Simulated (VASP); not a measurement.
# Co5Si28 (an interface model) in VASP: notebook, part 2 of 2

VASP 6.6.1. The steps go on from the part before.

## Step 3: Single point, PBEsol

This run uses another cell than the first one, of 17.20 Å³/atom, 1.018 times its volume.

File INCAR:

```
SYSTEM = Co5Si28
ALGO = Fast
EDIFF = 1E-6
ENCUT = 520
GGA = PS
ISIF = 2
ISMEAR = 0
LASPH = .TRUE.
LCHARG = .FALSE.
LREAL = Auto
LWAVE = .FALSE.
NBANDS = 100
NELM = 100
PREC = Accurate
SIGMA = 0.05
```

File KPOINTS:

```
k-points
0
G
  8 8 1
  0 0 0
```

File POSCAR:

```
Co5Si28
1.0
    3.8402969286      0.0000000000      0.0000000000
   -1.9201484643      3.3257946983      0.0000000000
    0.0000000000      0.0000000000     44.4286118237
Si Co
28 5
Direct
    0.3333333333      0.6666666667      0.0000000000
    0.6666666667      0.3333333333      0.0176439753
    0.6666666667      0.3333333333      0.0705759011
    0.0000000000      0.0000000000      0.0882198763
    0.0000000000      0.0000000000      0.1411518021
    0.3333333333      0.6666666667      0.1587957774
    0.3333333333      0.6666666667      0.2117277032
    0.6666666667      0.3333333333      0.2293716784
    0.6666666667      0.3333333333      0.2823036042
    0.0000000000      0.0000000000      0.2999475795
    0.0000000000      0.0000000000      0.3528795053
    0.3333333333      0.6666666667      0.3705234805
    0.3333333333      0.6666666667      0.4234554063
    0.6666666667      0.3333333333      0.4410993816
    0.6666666667      0.3333333333      0.4940313074
    0.0000000000      0.0000000000      0.5116752826
    0.0000000000      0.0000000000      0.5646072084
    0.3333333333      0.6666666667      0.5822511837
    0.3333333333      0.6666666667      0.6351450263
    0.0000000000      0.0000000000      0.6698073742
    0.6666666667      0.3333333333      0.7044697221
    0.3333333333      0.6666666667      0.7391320700
    0.0000000000      0.0000000000      0.7737944179
    0.6666666667      0.3333333333      0.8084567658
    0.3333333333      0.6666666667      0.8431191137
    0.0000000000      0.0000000000      0.8777814616
    0.6666666667      0.3333333333      0.9124438095
    0.3333333333      0.6666666667      0.9471061574
    0.6666666667      0.3333333333      0.6524762002
    0.0000000000      0.0000000000      0.7218008960
    0.3333333333      0.6666666667      0.7911255918
    0.6666666667      0.3333333333      0.8604502877
    0.0000000000      0.0000000000      0.9297749835
```

Potentials or basis: VASP PAW PBE potentials, release 64 (Si, Co).

Launch:

```
$ cat potpaw_PBE.64/Si/POTCAR potpaw_PBE.64/Co/POTCAR > POTCAR
$ mpirun -np 1 vasp_std > vasp.out
```

OUTCAR:

```text
SYSTEM = Co5Si28
   EDIFF = 1E-6
   ENCUT = 520
   GGA = PS
   ISIF = 2
   ISMEAR = 0
   LASPH = .TRUE.
   LREAL = Auto
   NELM = 100
   PREC = Accurate

 ion  position               nearest neighbor table
   1  0.333  0.667  0.000-  28 2.35   2 2.35   2 2.35   2 2.35
   2  0.667  0.333  0.018-   1 2.35   1 2.35   3 2.35   1 2.35
   3  0.667  0.333  0.071-   4 2.35   4 2.35   4 2.35   2 2.35
   4  0.000  0.000  0.088-   3 2.35   3 2.35   3 2.35   5 2.35
   5  0.000  0.000  0.141-   6 2.35   4 2.35   6 2.35   6 2.35
   6  0.333  0.667  0.159-   5 2.35   7 2.35   5 2.35   5 2.35
[... 10 lines left out ...]
  17  0.000  0.000  0.565-  18 2.35  16 2.35  18 2.35  18 2.35
[... 24 lines left out ...]
  32  0.667  0.333  0.860-  27 2.31  24 2.31  26 2.35  26 2.35  26 2.35  25 2.35  25 2.35  25 2.35

  33  0.000  0.000  0.930-  26 2.31  28 2.35  28 2.35  28 2.35  27 2.35  27 2.35  27 2.35

  LATTYP: Found a hexagonal cell.
 ALAT       =     3.8402969286
 C/A-ratio  =    11.5690564167

  Lattice vectors:

 A1 = (   3.8402969286,   0.0000000000,   0.0000000000)
 A2 = (  -1.9201484643,   3.3257946983,   0.0000000000)
 A3 = (   0.0000000000,   0.0000000000,  44.4286118237)

Analysis of symmetry for initial positions (statically):
=====================================================================
 Subroutine PRICEL returns:
 Original cell was already a primitive cell.

 Routine SETGRP: Setting up the symmetry group for a
 hexagonal supercell.

 Subroutine GETGRP returns: Found 12 space group operations
 (whereof  6 operations were pure point group operations)
 out of a pool of 24 trial point group operations.

The static configuration has the point symmetry C_3v.
 The point group associated with its full space group is D_3d.

Analysis of symmetry for dynamics (positions and initial velocities):
=====================================================================
 Subroutine PRICEL returns:
 Original cell was already a primitive cell.

 Routine SETGRP: Setting up the symmetry group for a
 hexagonal supercell.

 Subroutine GETGRP returns: Found 12 space group operations
 (whereof  6 operations were pure point group operations)
[... 179 lines left out ...]
   LEPSILON=     F    determine dielectric tensor
   LRPA    =     F    only Hartree local field effects (RPA)
 non-spin polarized calculation
 RMM-DIIS sequential band-by-band and
 Gauss-broadening in eV      SIGMA  =   0.05
  energy-cutoff  :      520.00
  volume of cell :      567.44
 maximum number of plane-waves:     15349
 NGX is ok and might be reduce to    30
   NGX = 15   NGY = 15   NGZ =165

 number of electron     156.9999987 magnetization

 Free energy of the ion-electron system (eV)
  ---------------------------------------------------
  ext. energy  EPLUGINS =         0.00000000
  ---------------------------------------------------
  free energy    TOTEN  =      -206.16256792 eV

  energy without entropy =     -206.15344939  energy(sigma->0) =     -206.15800866

 E-fermi :   7.0577     XC(G=0): -10.2524

 val. band max:        7.0366199429   @ k =   0.2500   0.1250   0.0000
 cond. band min:       7.0655633454   @ k =   0.5000   0.0000   0.0000
 fundamental gap:      0.0289434025
 Fermi energy:         7.0577079752

 k-point     1 :       0.0000    0.0000    0.0000
  band No.  band energies     occupation
      1      -5.7575      2.00000
      2      -5.3711      2.00000
      3      -5.1064      2.00000
      4      -4.9931      2.00000
      5      -4.8817      2.00000
      6      -4.6863      2.00000
[... 919 lines left out ...]
     89       9.2667      0.00000
     90       9.3226      0.00000
 [bands above 90 left out]

------------------------ aborting loop because EDIFF is reached ----------------------------------------

  FORCE on cell =-STRESS in cart. coord.  units (eV):
  Direction    XX          YY          ZZ          XY          YZ          ZX
  --------------------------------------------------------------------------------------
  -------------------------------------------------------------------------------------
  Total      -11.4847070    -11.4847070     -9.9329528      0.0000000      0.0000000      0.0000000
  in kB      -32.4270555    -32.4270555    -28.0456796      0.0000000      0.0000000      0.0000000
  external PRESSURE =     -30.9665969 kB  Pullay stress =       0.0000000 kB

 VOLUME and BASIS-vectors are now :
 -----------------------------------------------------------------------------
  energy-cutoff  :      520.00
  volume of cell :      567.44
      direct lattice vectors                 reciprocal lattice vectors
     3.840296929  0.000000000  0.000000000     0.260396531  0.150340008  0.000000000
    -1.920148464  3.325794698  0.000000000     0.000000000  0.300680015  0.000000000
     0.000000000  0.000000000 44.428611824     0.000000000  0.000000000  0.022508018

 POSITION                                       TOTAL-FORCE (eV/Angst)
 -----------------------------------------------------------------------------------
     -0.00000      2.21720      0.00000         0.000000     -0.000000      0.056297
      1.92015      1.10860      0.78390        -0.000000      0.000000     -0.120734
      1.92015      1.10860      3.13559         0.000000     -0.000000      0.032385
      0.00000      0.00000      3.91949        -0.000000     -0.000000     -0.016868
      0.00000      0.00000      6.27118         0.000000     -0.000000      0.006989
     -0.00000      2.21720      7.05508        -0.000000      0.000000     -0.007357
[... 25 lines left out ...]
      1.92015      1.10860     38.22861        -0.000000     -0.000000      0.308050
      0.00000      0.00000     41.30861        -0.000000      0.000000     -0.344846
 -----------------------------------------------------------------------------------
    total drift:                               -0.000000     -0.000000     -0.000073

  FREE ENERGIE OF THE ION-ELECTRON SYSTEM (eV)
  ---------------------------------------------------
  free  energy   TOTEN  =      -206.1625679209 eV

  energy  without entropy=     -206.1534493929  energy(sigma->0) =     -206.15800866
```

OSZICAR:

```text
N       E                     dE             d eps       ncg     rms          rms(c)
DAV:   1     0.904223788776E+03    0.90422E+03   -0.59485E+04  2008   0.140E+03
DAV:   2    -0.943002163345E+02   -0.99852E+03   -0.95317E+03  2024   0.311E+02
DAV:   3    -0.210159681654E+03   -0.11586E+03   -0.10908E+03  2584   0.113E+02
[... 22 lines left out ...]
RMM:  26    -0.206162883163E+03    0.28639E-03   -0.95986E-05  2697   0.156E-02    0.326E-02
RMM:  27    -0.206162583603E+03    0.29956E-03   -0.30923E-04  3008   0.214E-02    0.777E-03
RMM:  28    -0.206162571050E+03    0.12552E-04   -0.21495E-05  2556   0.950E-03    0.442E-03
RMM:  29    -0.206162568918E+03    0.21320E-05   -0.30560E-06  1714   0.554E-03    0.238E-03
RMM:  30    -0.206162567921E+03    0.99747E-06   -0.31950E-06  1768   0.412E-03
   1 F= -.20616257E+03 E0= -.20615801E+03  d E =-.911853E-02
```

Run time: 15 min. Hardware: 1 thread of Intel Xeon 6975P-C (Granite Rapids), shared host; peak memory 0.81 GiB.

Results:

```
Free energy            : -206.1626 eV
Pressure               : -3.1 GPa
Largest force          : 1.147 eV/Å
Band gap on the k mesh : none (metal or under the smearing width)
```

Forces in eV/Å, atoms in the order of the input:
```
Si   0.000  0.000  0.056
Si   0.000  0.000 -0.121
Si   0.000  0.000  0.032
Si   0.000  0.000 -0.017
Si   0.000  0.000  0.007
Si   0.000  0.000 -0.007
Si   0.000  0.000  0.006
Si   0.000  0.000 -0.002
Si   0.000  0.000  0.002
Si   0.000  0.000 -0.002
Si   0.000  0.000  0.002
Si   0.000  0.000 -0.006
Si   0.000  0.000  0.007
Si   0.000  0.000 -0.007
Si   0.000  0.000  0.017
Si   0.000  0.000 -0.032
Si   0.000  0.000  0.121
Si   0.000  0.000 -0.056
Si   0.000  0.000  1.147
Si   0.000  0.000 -0.872
Si   0.000  0.000  0.141
Si   0.000  0.000 -0.129
Si   0.000  0.000  0.185
Si   0.000  0.000 -0.185
Si   0.000  0.000  0.129
Si   0.000  0.000 -0.141
Si   0.000  0.000  0.872
Si   0.000  0.000 -1.147
Co   0.000  0.000  0.345
Co   0.000  0.000 -0.308
Co   0.000  0.000  0.000
Co   0.000  0.000  0.308
Co   0.000  0.000 -0.345
```

Caveat: the PAW data sets were made with another functional, which shifts forces and pressure a little.
